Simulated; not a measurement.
BaTe: the change of energy above given cell and pressure with volume ratio

All results are calculated. Plane-wave density functional theory, PAW datasets, Gaussian smearing 0.05 eV: equation of state, the given cell scaled in volume with shape and atoms relaxed at each volume.

The cell before it is scaled or strained (space group P6_3/mmc, No. 194):
```
BaTe
1.0
      4.8089     0.0000     0.0000
     -2.4045     4.1646     0.0000
      0.0000     0.0000     8.4591
Ba Te
2 2
Direct
  0.00000 0.00000 0.00000
  0.00000 0.00000 0.50000
  0.33330 0.66670 0.25000
  0.66670 0.33330 0.75000
```

Settings of every row: paw set soft_2; functional PBEsol; spin treatment none; moment partition spheres; spin axis none; wave cutoff 420 eV; k mesh 8x8x4; symmetry use detected.

Atom hubbard u: 0 on all atoms.

Limits: no spin-orbit coupling, which can matter with elements this heavy; the cell comes from a prototype or a list of computed structures and needn't be the stable phase.

```
row  volume ratio  V (Å³/atom)  energy above given cell (meV per atom)  pressure (GPa)
  1          0.96       40.659                                    7.07           1.386
  2          0.98       41.507                                       ?               ?
  3             1       42.354                                       0           0.002
  4          1.02       43.201                                    1.59          -0.593
  5          1.04       44.048                                     6.1          -1.117
```

Question: what energy above given cell and pressure should row 2 give?

Worked fit of energy above given cell. Take u = (V_r/V)^(2/3) − 1 with V_r = 42.778 Å³ an atom, which is twice the finite (Eulerian) strain; such expansions in the strain, on which the Birch-Murnaghan equation of state is built, carry the rest volume and the bulk modulus. The shown rows have u = 0.03445, 0.00666, -0.00654, -0.01932. Least squares give energy above given cell = 0.404 − 119.57 × u + 9086 × u² meV per atom; a straight line predicts inner rows, each left out in turn, worse (root mean square 4 against 0.031 meV per atom). The rows lie off it by 0.00, -0.01, 0.02, -0.01. Its lowest point lies at u = 0.0066, or V = 42.36 Å³ an atom, and the curvature there gives the bulk modulus with shape and atoms relaxed, B = (4/9)(1 + u)² E″(u)/V = 31 GPa. The withheld row has u = 0.02031, so the fit gives 0.404 − 119.57 × (0.02031) + 9086 × (0.02031)² = 1.72 meV per atom.

The calculation gave 1.73 meV per atom. The fit lies 0.01 meV per atom (0.14 % of the column's range) below it, one unit of the last digit.

Worked fit of pressure. Take u = (V_r/V)^(2/3) − 1 with V_r = 42.778 Å³ an atom, which is twice the finite (Eulerian) strain; such expansions in the strain, on which the Birch-Murnaghan equation of state is built, carry the rest volume and the bulk modulus. The shown rows have u = 0.03445, 0.00666, -0.00654, -0.01932. Least squares give pressure = −0.3033 + 44.647 × u + 127.71 × u² GPa; a straight line predicts inner rows, each left out in turn, worse (root mean square 0.056 against 0.0064 GPa). The rows lie off it by 0.000, 0.002, -0.003, 0.001. The pressure vanishes at u = 0.0067, or V = 42.35 Å³ an atom, and there the bulk modulus with shape and atoms relaxed is B = −V dP/dV = (2/3)(1 + u) dP/du = 31.1 GPa. The withheld row has u = 0.02031, so the fit gives −0.3033 + 44.647 × (0.02031) + 127.71 × (0.02031)² = 0.656 GPa.

The calculation gave 0.664 GPa. The fit lies 0.008 GPa (1.2 % of the value, 0.32 % of the column's range) below it; its largest miss of a shown row is 0.003 GPa.

Wall-clock times with 4 atoms in the input, where recorded: PBEsol fixed-volume relaxation (4 runs), 9.3 to 13 s each; PBEsol single point, 28 s. They ran on 4 threads (processor not recorded). Each time covers all that its run computed. The program was a development build.
